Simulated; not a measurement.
**Stability checks on a candidate for RbSi6**

It was reached by relaxing an invented guess, and it needn't be the stable form of this composition.

The calculation used DFT PBE, scalar-relativistic, plane waves, PAW. Settings of the last relaxation (7-atom cell): 420 eV, 8×8×8 k points, Gaussian smearing of 0.10 eV, no spin polarisation.

```cif
data_structure
_symmetry_space_group_name_H-M 'P 1'
_symmetry_Int_Tables_number 1
_cell_length_a 5.8922
_cell_length_b 5.8922
_cell_length_c 5.8922
_cell_angle_alpha 109.471
_cell_angle_beta 109.471
_cell_angle_gamma 109.471
_cell_volume 157.47
loop_
_atom_site_label
_atom_site_type_symbol
_atom_site_fract_x
_atom_site_fract_y
_atom_site_fract_z
_atom_site_occupancy
Rb1 Rb 0.00000 0.00000 0.00000 1
Si1 Si 0.75000 0.25000 0.50000 1
Si2 Si 0.25000 0.75000 0.50000 1
Si3 Si 0.50000 0.25000 0.75000 1
Si4 Si 0.75000 0.50000 0.25000 1
Si5 Si 0.50000 0.75000 0.25000 1
Si6 Si 0.25000 0.50000 0.75000 1
```

The zero of energy is the elements' standard structures at the same level; no fitted shifts are applied.

**Question.** These tests were run: energy against the elements; random kick, then relaxation without symmetry; phonons on a 2×2×2 q mesh. What do they show?

**Answer.**

```
                                         test                         result
                  energy against the elements                  +0.02 eV/atom
random kick, then relaxation without symmetry                        returns
                    phonons on a 2×2×2 q mesh  no imaginary mode on the mesh
```

It fails none of these tests outright. Other phases of the system weren't compared here, so this isn't yet thermodynamic stability. Undecided within the accuracy: energy against the elements.

The k mesh leaves some 4 meV/atom of noise in the energy of each metallic cell. The cell is a metal run without spin; a magnetic state may lie lower. The kick test ran on a coarse mesh. The run for the phonons used an 8×8×8 k mesh and Fermi–Dirac smearing of 0.15 eV.

Wall times, where recorded: PBE single point (7 atoms), 1 s; PBE cell relaxation (2 runs, 7 atoms), 5.1 to 15 s each; PBE phonon run, 8.2 min. They ran on one thread of Intel Xeon 6975P-C (Granite Rapids). Launch command: `dft run input.yaml --threads 1 --pin off --max-ram 2048MiB --backend cpu --events-out ev --progress --plain --runs-dir out`. Each time covers all that its run computed. The hosts were shared, and the program was a development build.
